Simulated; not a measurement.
¹²¹Sb NMR of the central transition in Th3Sb4

Cell: a COD entry, ions relaxed with PBE at fixed cell.

```cif
data_Th3Sb4
_symmetry_space_group_name_H-M 'I-43d'
_symmetry_Int_Tables_number 220
_cell_length_a 9.3720
_cell_length_b 9.3720
_cell_length_c 9.3720
_cell_angle_alpha 90.000
_cell_angle_beta 90.000
_cell_angle_gamma 90.000
loop_
_atom_site_label
_atom_site_type_symbol
_atom_site_symmetry_multiplicity
_atom_site_Wyckoff_symbol
_atom_site_fract_x
_atom_site_fract_y
_atom_site_fract_z
Th Th 12 a 0.3750 0.0000 0.2500
Sb Sb 16 c 0.0799 0.0799 0.0799
```

One atom of each set is listed; the run and its k-mesh use a cell of 14 atoms with edges of 8.12, 8.12, 8.12 Å.

Computed with an electronic-structure code: DFT, r2SCAN, plane waves and PAW, scalar-relativistic, 500 eV cutoff, Γ-centred 5×5×5 k-points, Fermi–Dirac smearing 0.05 eV.

¹²¹Sb has I = 5/2 and Q = -543.0 mb (Pyykkö 2018); at 9.4 T its Larmor frequency is ν₀ = 96.4 MHz (from the bare nuclear moment; shielding lowers the observed one by a per cent or two). Only the quadrupole interaction is simulated: positions count from each site's isotropic chemical shift, and shift anisotropy, dipolar and J coupling are left out.

Task: Simulate the second-order pattern (static powder, Gaussian broadening 10 kHz) of site Sb (6 Th at 3.21–3.28 Å, 3 Sb at 3.52 Å).

Result: The calculation gives C_Q = 43.0 MHz and η = 0.00, so ν_Q = 6.45 MHz and the centre of gravity lies at -1193 ppm (-115 kHz).

offset (kHz), height and a bar:
```
   -416.7          0 
   -387.8         97 #############################
   -358.8        100 ##############################
   -329.9         66 ####################
   -300.9         53 ################
   -272.0         47 ##############
   -243.0         42 #############
   -214.1         40 ############
   -185.1         38 ###########
   -156.2         37 ###########
   -127.3         35 ##########
    -98.3         35 ###########
    -69.4         34 ##########
    -40.4         34 ##########
    -11.5         34 ##########
     17.5         27 ########
     46.4         28 ########
     75.4         30 #########
    104.3         33 ##########
    133.2         38 ###########
    162.2         46 ##############
    191.1         71 #####################
    220.1         69 #####################
    249.0          0
```

An axis of threefold or higher order runs through Sb, so V_zz lies along it and η is zero.

Without spin–orbit coupling the gradients at and beside Th can be off by some per cent, at some sites by more. With a gap of 0.22 eV under a smearing of 0.05 eV the band edges are partly filled, so small gradients can hang on the smearing and the k-mesh. With these PAW files V_zz is typically within 2 to 3 % of all-electron values, but misses above 10 % occur on Sb.

The run behind this (14 atoms in its input) took 2.5 min (wall time) on one thread of Arm Neoverse V2. The command was `dft run input.yaml --threads 1 --pin off --max-ram 3072MiB --backend cpu --events-out ev --progress --plain --runs-dir out`. The host was shared, so the time is rough. The program was a development build.
